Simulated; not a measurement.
**Cost of a DFT run on GeS2**

```yaml
crystal:
  lattice:
    - [0.0, 11.2439756658, 3.4527158938]
    - [5.8686103967, 0.0, 3.4527158938]
    - [5.8686103967, 11.2439756658, 0.0]
  atoms:
    - { symbol: Ge, position: [0.0059605512, 0.0059605512, -0.0059605512] }
    - { symbol: Ge, position: [0.2559605512, 0.2559605512, 0.2440394488] }
    - { symbol: Ge, position: [0.0033322976, 0.9715588284, 0.2744803578] }
    - { symbol: Ge, position: [0.9715588284, 0.0033322976, 0.7506285162] }
    - { symbol: Ge, position: [0.4993714838, 0.9755196422, 0.2784411716] }
    - { symbol: Ge, position: [0.9755196422, 0.4993714838, 0.2466677024] }
    - { symbol: S, position: [0.2348458718, 0.1780730732, 0.9159362295] }
    - { symbol: S, position: [0.1780730732, 0.2348458718, 0.6711448255] }
    - { symbol: S, position: [0.5788551745, 0.3340637705, 0.0719269268] }
    - { symbol: S, position: [0.3340637705, 0.5788551745, 0.0151541282] }
    - { symbol: S, position: [0.6608002624, 1.0239388251, 0.3019273649] }
    - { symbol: S, position: [1.0239388251, 0.6608002624, 0.0133335476] }
    - { symbol: S, position: [0.2366664524, 0.9480726351, 0.2260611749] }
    - { symbol: S, position: [0.9480726351, 0.2366664524, 0.5891997376] }
    - { symbol: S, position: [0.7522927942, 0.613197496, 0.5040241028] }
    - { symbol: S, position: [0.613197496, 0.7522927942, 0.130485607] }
    - { symbol: S, position: [0.119514393, 0.7459758972, 0.636802504] }
    - { symbol: S, position: [0.7459758972, 0.119514393, 0.4977072058] }
kpoints:
  mp_grid: { grid: [6, 6, 6] }
scf:
  occupations: { method: fermi_dirac, width: 0.02 }
hamiltonian:
  xc: pbe
  pseudopotentials: { kind: paw }
output:
  forces: true
  stress: true
  populations: true
  efg:
    quadrupole_moments_barn: { Ge: -0.196, S: -0.0694 }
    contact_densities: true
relax:
  f_tol: 0.02
  max_steps: 60
```

```sh
dft run input.yaml --threads 4 --pin off --max-ram 8192MiB --backend cpu --events-out ev --progress --plain --runs-dir out
```

It runs on 4 threads of Intel Xeon Platinum 8488C (Sapphire Rapids) (x86_64; 16 cores open to the job, memory cap 8.0 GiB, no GPU), a shared host with a load of 0.4 a core.

Problem. Estimate the wall time and the peak memory.

Solution. About 95 s of wall time (6.2 min of CPU time) and 2.6 GiB. The run holds 156 valence electrons in 96 bands, about 8905 plane waves a k-point and 46 irreducible k-points, and took 16 SCF iterations, over 3 ionic steps. Times on a shared host vary by tens of per cent.
